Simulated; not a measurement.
This InP structure is the end of a relaxation. The cell was found from a structure generator's guess, not taken from experiment.

Level of theory: DFT PBE, scalar-relativistic, plane waves, PAW. Cutoff 420 eV, Γ-centred mesh, Gaussian smearing, no spin polarisation.

```
CELL_PARAMETERS angstrom
3.89609 0.00000 0.00000
-1.94804 3.37411 0.00000
0.00000 0.00000 16.27589
ATOMIC_POSITIONS crystal
In 0.00000 0.00000 0.79561
In 0.00000 0.00000 0.00000
In 0.00000 0.00000 0.20439
In 0.33333 0.66667 0.40196
In 0.66667 0.33333 0.59804
P 0.33333 0.66667 0.69909
P 0.66667 0.33333 0.89915
P 0.33333 0.66667 0.10085
P 0.66667 0.33333 0.30091
P 0.00000 0.00000 0.50000
```

The zero of energy is the elements' standard structures at the same level; no fitted shifts are applied. The references include black phosphorus.

Q: What space group does it have?

A: P-3m1 (No. 164). Conventional cell: a = 3.896 Å, c = 16.276 Å. Around In on a site of symmetry 3m lie 6 P at 2.74–2.81 Å; around In on a site of symmetry -3m lie 6 P at 2.78 Å; around In on a second site of symmetry 3m lie 6 P at 2.76–2.79 Å; P on a site of symmetry 3m has 6 In at 2.74–2.79 Å; 2 more sites not described.

Q: How far does it lie from the elements in energy?

A: +0.03 eV/atom. The formation energy is too near zero to say whether this cell lies below the elements.

Q: Is it a metal?

A: Yes, bands cross the Fermi level on the 12×12×4 mesh.

Q: From what recipe could a structure generator have reached it?

A: One such recipe: close-packed anion layers stacked ABABC, next cell at A, with sites between them filled layer by layer (P-3m1, No. 164). Other recipes can lead to the same cell.

The last run used a 12×12×4 mesh (in the run's order of axes) for its 10-atom cell and Gaussian smearing of 0.10 eV. The k mesh leaves some 4 meV/atom of noise in the energy of each metallic cell. The reference form of P is held partly by dispersion forces, which this level lacks. A later test with randomly moved atoms came back to the same energy, though modes that don't fit the test's cell weren't probed.

Wall times with 10 atoms in the input, where recorded: PBE single point, 3.8 s; PBE cell relaxation (2 runs), 25 s to 3 min each. They ran on one thread of Intel Xeon Platinum 8488C (Sapphire Rapids). Launch command: `dft run input.yaml --threads 1 --pin off --max-ram 2560MiB --backend cpu --events-out ev --progress --plain --runs-dir out`. The times give a sense of scale, and aren't a controlled comparison. The hosts were shared, and the program was a development build.
